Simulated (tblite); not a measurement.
# GFN2-xTB (tblite) on ZnSiP2: a test of settings

Which settings matter? One reference run, then one change at a time; some changes are unwise on purpose.

Method: GFN2-xTB (tblite), atoms fixed, no spin polarisation, in tblite 0.8.0.

### 1 Starting point

It takes space group P-4m2 (No. 115, tetragonal). The conventional cell has a = 3.722 Å, b = 3.722 Å, c = 5.448 Å, α = 90.00°, β = 90.00°, γ = 90.00°. Zn (site symmetry -4m2) is surrounded by 4 P at 2.33 Å. Around P (site symmetry 2mm) lie 2 Si at 2.28 Å and 2 Zn at 2.33 Å. Si (site symmetry -4m2) is surrounded by 4 P at 2.28 Å.

Coordinates:

```cif
data_structure
_symmetry_space_group_name_H-M 'P 1'
_symmetry_Int_Tables_number 1
_cell_length_a 3.7218
_cell_length_b 3.7218
_cell_length_c 5.4480
_cell_angle_alpha 90.000
_cell_angle_beta 90.000
_cell_angle_gamma 90.000
_cell_volume 75.47
loop_
_atom_site_label
_atom_site_type_symbol
_atom_site_fract_x
_atom_site_fract_y
_atom_site_fract_z
_atom_site_occupancy
Zn1 Zn 0.00000 0.00000 0.00000 1
P1 P 0.00000 0.50000 0.25772 1
Si1 Si 0.50000 0.50000 0.50000 1
P2 P 0.50000 0.00000 0.74228 1
```

The structure type (II-IV-V2 ordering on zincblende lattice) is imposed and need not be the compound's stable one.

### 2 The reference run

run.py

```python
import json
from ase import Atoms
from ase.build import make_supercell
from ase.units import Bohr, GPa, Hartree
from tblite.interface import Calculator

atoms = Atoms(['Zn', 'P', 'Si', 'P'],
              cell=[[3.72183784, 0.0, 0.0], [0.0, 3.72183784, 0.0], [0.0, 0.0, 5.44798165]],
              scaled_positions=[[0.0, 0.0, 0.0], [0.0, 0.5, 0.257723076], [0.5, 0.5, 0.5], [0.5, 0.0, 0.742276924]],
              pbc=True)
cluster = make_supercell(atoms, [[3, 0, 0], [0, 3, 0], [0, 0, 2]])
calc = Calculator('GFN2-xTB', cluster.numbers, cluster.positions / Bohr, lattice=cluster.cell[:] / Bohr, periodic=cluster.pbc)
calc.set('temperature', 0.02 / Hartree)
calc.set('max-iter', 150)
res = calc.singlepoint()
levels = res.get('orbital-energies') * Hartree
nv = round(res.get('orbital-occupations').sum() / 2)
cells = len(cluster) // len(atoms)
out = {'energy_per_cell': res.get('energy') * Hartree / cells, 'homo': levels[nv - 1], 'lumo': levels[nv],
       'stress': (-res.get('virial') * Hartree / cluster.get_volume() / GPa).tolist(), 'charges': res.get('charges')[:len(atoms)].tolist(), 'electrons': 2 * nv / cells}
json.dump(out, open('results.json', 'w'))
for key, value in out.items():
    print(key, value)
```

Run with:

```bash
> python run.py
```

Standard output:

```text
------------------------------------------------------------
  cycle        total energy    energy error   density error
------------------------------------------------------------
      1     -120.2002476603  -1.2094005E+02   3.9304365E-01
      2     -120.4077512630  -2.0750360E-01   5.3427222E-01
      3     -133.0484093650  -1.2640658E+01   2.9510197E-01
      4     -125.7586147984   7.2897946E+00   2.8424498E-01
      5     -132.9308063818  -7.1721916E+00   1.3568689E-01
      6     -133.5225129277  -5.9170655E-01   4.5103717E-02
      7     -133.4409158906   8.1597037E-02   4.5694030E-02
      8     -133.4593914175  -1.8475527E-02   4.2793584E-02
      9     -133.5280232254  -6.8631808E-02   1.3628846E-02
     10     -133.5372586348  -9.2354094E-03   3.7266891E-03
     11     -133.5377353163  -4.7668153E-04   2.0712818E-03
     12     -133.5379196667  -1.8435036E-04   8.1202114E-04
     13     -133.5379572434  -3.7576658E-05   1.7388820E-04
     14     -133.5379593108  -2.0674232E-06   7.0742855E-05
     15     -133.5379595355  -2.2472526E-07   3.8488583E-05
     16     -133.5379595810  -4.5458307E-08   3.6005015E-05
     17     -133.5379596074  -2.6481246E-08   2.9417166E-05
     18     -133.5379596537  -4.6268724E-08   3.0468444E-06
------------------------------------------------------------

 total:                                   4.760 sec
energy_per_cell -201.87516494685553
homo -8.793581468175052
lumo -6.725654872543556
stress [[4.831309986038205, -2.323914950465206e-06, 1.3265683436681758e-06], [-2.3239149504885323e-06, 4.831312831755409, -7.321771578736788e-07], [1.3265683435819224e-06, -7.321771581505277e-07, 4.2264624423101065]]
charges [0.0978264204742022, -0.3151093249688944, 0.5324037757932687, -0.315097402372492]
electrons 16.0
```

It took 5.3 s on 1 thread of Arm Neoverse V2, shared host; peak memory 0.13 GiB.

Gap 2.07 eV; pressure 4.6 GPa. The 72 atoms of the cluster fold only a few k-points onto the zone centre, so gap and energy may not be converged in the cluster's size.

### 3 Change: mixer-damping = 0.1

Edit run.py of step 2 so:

```diff
@@ -14,2 +14,3 @@
 calc.set('max-iter', 150)
+calc.set('mixer-damping', 0.1)
 res = calc.singlepoint()
```

Run with:

```bash
> python run.py
```

Standard output:

```text
------------------------------------------------------------
  cycle        total energy    energy error   density error
------------------------------------------------------------
      1     -120.2002476603  -1.2094005E+02   3.9304365E-01
      2     -128.4194772527  -8.2192296E+00   3.4576909E-01
      3     -132.4383532295  -4.0188760E+00   3.1644182E-01
      4     -131.6358110327   8.0254220E-01   1.3117071E-01
      5     -131.8430100490  -2.0719902E-01   2.0967512E-01
      6     -122.6438369453   9.1991731E+00   4.7419870E-01
      7     -132.6138517963  -9.9700149E+00   1.6340170E-01
      8     -130.1068207894   2.5070310E+00   2.6847606E-01
      9     -132.4809270342  -2.3741062E+00   1.3379972E-01
     10     -132.4781625096   2.7645246E-03   1.3031506E-01
     11     -133.5095039007  -1.0313414E+00   2.0226446E-02
     12     -133.5111975319  -1.6936312E-03   2.5432857E-02
     13     -133.4802760863   3.0921446E-02   3.5328332E-02
     14     -133.5359555286  -5.5679442E-02   8.0561317E-03
     15     -133.5371422868  -1.1867582E-03   5.1848795E-03
     16     -133.5377333647  -5.9107789E-04   2.9990771E-03
     17     -133.5379557814  -2.2241672E-04   2.6596872E-04
     18     -133.5379528498   2.9316524E-06   2.1420772E-04
     19     -133.5379552539  -2.4041551E-06   2.6333138E-04
     20     -133.5379576241  -2.3701320E-06   2.0374280E-04
     21     -133.5379587105  -1.0864414E-06   1.4169796E-04
     22     -133.5379594948  -7.8426262E-07   5.9313973E-05
     23     -133.5379596403  -1.4548655E-07   1.8800255E-05
------------------------------------------------------------

 total:                                   5.096 sec
energy_per_cell -201.87516492651721
homo -8.793541721497455
lumo -6.7256581245016225
stress [[4.831605089949709, -2.3232016802622243e-06, 1.3248883702560718e-06], [-2.3232016802657183e-06, 4.831608029383784, -7.305370347699105e-07], [1.3248883703830018e-06, -7.305370352111421e-07, 4.226675835427485]]
charges [0.0977757528027311, -0.3150698700676095, 0.5323766858888461, -0.31505915142594954]
electrons 16.0
```

It took 5.6 s on 1 thread of Arm Neoverse V2, shared host; peak memory 0.13 GiB.

Against the reference run the gap moves by 0.00 eV and the energy by 0.0 meV/atom.

### 4 Change: mixer-damping = 0.7

Edit run.py of step 3 so:

```diff
@@ -14,3 +14,3 @@
 calc.set('max-iter', 150)
-calc.set('mixer-damping', 0.1)
+calc.set('mixer-damping', 0.7)
 res = calc.singlepoint()
```

Run with:

```bash
> python run.py
```

Standard output:

```text
------------------------------------------------------------
  cycle        total energy    energy error   density error
------------------------------------------------------------
      1     -120.2002476603  -1.2094005E+02   3.9304365E-01
      2      1.744285762457   1.2194453E+02   1.0679144E+00
      3     -128.6210005056  -1.3036529E+02   4.2542812E-01
      4     -131.2912131313  -2.6702126E+00   3.3026730E-01
      5     -130.3854583498   9.0575478E-01   2.3076979E-01
      6     -133.3288632054  -2.9434049E+00   5.8513641E-02
      7     -133.3153247431   1.3538462E-02   5.0517940E-02
      8     -133.4127694936  -9.7444751E-02   3.3956160E-02
      9     -133.5231416831  -1.1037219E-01   1.6969045E-02
     10     -133.5304117752  -7.2700921E-03   1.1555224E-02
     11     -133.5356525933  -5.2408181E-03   8.2128814E-03
     12     -133.5374768140  -1.8242207E-03   3.3168237E-03
     13     -133.5377951159  -3.1830187E-04   1.5385631E-03
     14     -133.5379335719  -1.3845605E-04   6.7064894E-04
     15     -133.5379458761  -1.2304179E-05   4.7800039E-04
     16     -133.5379540784  -8.2022850E-06   2.7278354E-04
     17     -133.5379583126  -4.2341998E-06   1.2906544E-04
     18     -133.5379595452  -1.2325883E-06   3.9207541E-05
     19     -133.5379596328  -8.7598977E-08   1.8725769E-05
------------------------------------------------------------

 total:                                   4.819 sec
energy_per_cell -201.87516491518997
homo -8.793634887146734
lumo -6.72563697212958
stress [[4.8311956301401064, -2.324496304613649e-06, 1.1607032236694475e-06], [-2.3244963046756147e-06, 4.831198153637412, -5.672833518697171e-07], [1.160703223863474e-06, -5.672833521403355e-07, 4.226032861211334]]
charges [0.09780238019189968, -0.3151337473581857, 0.5324730638497965, -0.31511953372570245]
electrons 16.0
```

Wall time 5.3 s (1 thread of Arm Neoverse V2, shared host); peak memory 0.13 GiB.

Against the reference run the gap moves by 0.00 eV and the energy by 0.0 meV/atom.

### 5 Change: method = IPEA1-xTB

Edit run.py of step 4 so:

```diff
@@ -11,6 +11,5 @@
 cluster = make_supercell(atoms, [[3, 0, 0], [0, 3, 0], [0, 0, 2]])
-calc = Calculator('GFN2-xTB', cluster.numbers, cluster.positions / Bohr, lattice=cluster.cell[:] / Bohr, periodic=cluster.pbc)
+calc = Calculator('IPEA1-xTB', cluster.numbers, cluster.positions / Bohr, lattice=cluster.cell[:] / Bohr, periodic=cluster.pbc)
 calc.set('temperature', 0.02 / Hartree)
 calc.set('max-iter', 150)
-calc.set('mixer-damping', 0.7)
 res = calc.singlepoint()
```

Run with:

```bash
> python run.py
```

Standard output:

```text
------------------------------------------------------------
  cycle        total energy    energy error   density error
------------------------------------------------------------
      1     -139.6515941754  -1.4013288E+02   7.0491686E-01
      2     -140.1737661465  -5.2217197E-01   4.0330651E-01
      3     -139.5749794205   5.9878673E-01   3.2959123E-01
      4     -141.1770689184  -1.6020895E+00   7.4843295E-02
      5     -141.3989742814  -2.2190536E-01   5.4440403E-03
      6     -141.3981866714   7.8761002E-04   5.8857917E-03
      7     -141.3990885675  -9.0189612E-04   1.6215581E-03
      8     -141.3991355847  -4.7017219E-05   4.1885885E-05
      9     -141.3991356394  -5.4675866E-08   4.4134219E-06
------------------------------------------------------------

 total:                                   2.331 sec
energy_per_cell -213.75924796640737
homo -9.520055645570084
lumo -7.150567964463255
stress [[1.6676297152693658, 9.851226183197527e-15, -1.847954810511619e-14], [9.888853621270731e-15, 1.6676297152692976, 1.8107449693149355e-14], [-1.8102896331168086e-14, 1.7698502201916094e-14, 1.405227186477699]]
charges [0.15799668031296943, -0.17615641133218302, 0.19431614235138628, -0.17615641133218254]
electrons 16.0
```

It took 2.9 s on 1 thread of Arm Neoverse V2, shared host; peak memory 0.13 GiB.

Totals of another method or basis aren't compared here.

### 6 Change: accuracy = 1000.0

Edit run.py of step 5 so:

```diff
@@ -11,5 +11,6 @@
 cluster = make_supercell(atoms, [[3, 0, 0], [0, 3, 0], [0, 0, 2]])
-calc = Calculator('IPEA1-xTB', cluster.numbers, cluster.positions / Bohr, lattice=cluster.cell[:] / Bohr, periodic=cluster.pbc)
+calc = Calculator('GFN2-xTB', cluster.numbers, cluster.positions / Bohr, lattice=cluster.cell[:] / Bohr, periodic=cluster.pbc)
 calc.set('temperature', 0.02 / Hartree)
 calc.set('max-iter', 150)
+calc.set('accuracy', 1000.0)
 res = calc.singlepoint()
```

Run with:

```bash
> python run.py
```

Standard output:

```text
------------------------------------------------------------
  cycle        total energy    energy error   density error
------------------------------------------------------------
      1     -120.2107444046  -1.2095055E+02   3.9046775E-01
      2     -120.3792686773  -1.6852427E-01   5.4193576E-01
      3     -132.9647306142  -1.2585462E+01   2.9774287E-01
      4     -126.1487433279   6.8159873E+00   2.8134215E-01
      5     -132.9000566104  -6.7513133E+00   1.3712034E-01
      6     -133.5235588015  -6.2350219E-01   4.5733435E-02
      7     -133.4436512480   7.9907554E-02   4.6376678E-02
      8     -133.4687406930  -2.5089445E-02   4.0913382E-02
      9     -133.5327734829  -6.4032790E-02   1.1982533E-02
     10     -133.5394968234  -6.7233405E-03   3.6964529E-03
     11     -133.5399360704  -4.3924700E-04   2.1911727E-03
------------------------------------------------------------

 total:                                   3.292 sec
energy_per_cell -201.8781527822738
homo -8.79398846544722
lumo -6.731276104645982
stress [[4.710086039184745, -2.4030127307766923e-06, 1.387065410469465e-06], [-2.4030127307913388e-06, 4.710089280498371, -7.869823798088607e-07], [1.387065410385121e-06, -7.86982379592793e-07, 4.103630283873367]]
charges [0.10244074347324483, -0.3187167677689482, 0.5342592750634273, -0.3189051904465914]
electrons 16.0
```

It took 3.8 s on 1 thread of Arm Neoverse V2, shared host; peak memory 0.13 GiB.

Against the reference run the gap moves by -0.01 eV and the energy by -0.7 meV/atom.

### 7 Change: cluster = 1x1x1

Edit run.py of step 6 so:

```diff
@@ -10,3 +10,3 @@
               pbc=True)
-cluster = make_supercell(atoms, [[3, 0, 0], [0, 3, 0], [0, 0, 2]])
+cluster = make_supercell(atoms, [[1, 0, 0], [0, 1, 0], [0, 0, 1]])
 calc = Calculator('GFN2-xTB', cluster.numbers, cluster.positions / Bohr, lattice=cluster.cell[:] / Bohr, periodic=cluster.pbc)
@@ -14,3 +14,2 @@
 calc.set('max-iter', 150)
-calc.set('accuracy', 1000.0)
 res = calc.singlepoint()
```

Run with:

```bash
> python run.py
```

Standard output:

```text
------------------------------------------------------------
  cycle        total energy    energy error   density error
------------------------------------------------------------
      1     -6.049048305254  -6.0901486E+00   4.6978879E-01
      2     -6.009932082171   3.9116223E-02   8.5147871E-01
      3     -6.998714422714  -9.8878234E-01   4.1017619E-01
      4     -6.660040463347   3.3867396E-01   4.3958164E-01
      5     -6.944813347253  -2.8477288E-01   3.3886888E-01
      6     -7.042184922555  -9.7371575E-02   1.4285457E-01
      7     -7.071756352576  -2.9571430E-02   1.0522062E-01
      8     -7.070669959397   1.0863932E-03   1.0527708E-01
      9     -7.082068892494  -1.1398933E-02   2.8268280E-02
     10     -7.081183511162   8.8538133E-04   3.0963913E-02
     11     -7.082403536917  -1.2200258E-03   1.2753511E-02
     12     -7.082474388682  -7.0851765E-05   9.1118371E-03
     13     -7.082554298187  -7.9909504E-05   2.1100125E-03
     14     -7.082560278963  -5.9807765E-06   5.8943194E-04
     15     -7.082560464065  -1.8510184E-07   4.8683553E-04
     16     -7.082560512991  -4.8925736E-08   4.5797497E-04
     17     -7.082560470273   4.2717451E-08   5.2951976E-04
     18     -7.082560873296  -4.0302294E-07   8.8530255E-05
     19     -7.082560875430  -2.1343114E-09   2.9377141E-05
     20     -7.082560876139  -7.0854611E-10   1.4191592E-05
------------------------------------------------------------

 total:                                   0.282 sec
energy_per_cell -192.72629804169915
homo -8.575479300998383
lumo -6.485463883087728
stress [[7.25300717314568, -7.820702057393538e-06, 4.748624641540514e-06], [-7.820702057187118e-06, 7.252985269025199, -3.4758820737907626e-06], [4.748624641972513e-06, -3.475882071453958e-06, 13.338666266150451]]
charges [0.21739853750479288, -0.3612762514273912, 0.5051491393481602, -0.36127142542556306]
electrons 16.0
```

Wall time 0.81 s (1 thread of Arm Neoverse V2, shared host); peak memory 0.092 GiB.

Against the reference run the gap moves by +0.02 eV and the energy by +2287.2 meV/atom. One cell at the zone centre alone can't describe the crystal.

### 8 Results

| change | ends | gap (eV) | energy (meV/atom) | pressure (GPa) | time |
| --- | --- | --- | --- | --- | --- |
| none | converged | 2.07 | 0 | 4.6 | 5.3 s |
| mixer-damping = 0.1 | converged | 0.00 | 0.0 | 0.0 | 5.6 s |
| mixer-damping = 0.7 | converged | 0.00 | 0.0 | 0.0 | 5.3 s |
| method = IPEA1-xTB | converged | +0.30 | – | -3.0 | 2.9 s |
| accuracy = 1000.0 | converged | -0.01 | -0.7 | -0.1 | 3.8 s |
| cluster = 1x1x1 | converged | +0.02 | +2287.2 | +4.7 | 0.81 s |

The first row holds values, the others changes from it. Keys are the program's: temperature in eV (tblite) or K (CP2K), cutoffs in Ry, CUTOFP in Å. Among the numerical settings, cluster = 1x1x1 moves the energy most (+2287.2 meV/atom). The changed runs test settings; they are no properties of the crystal.
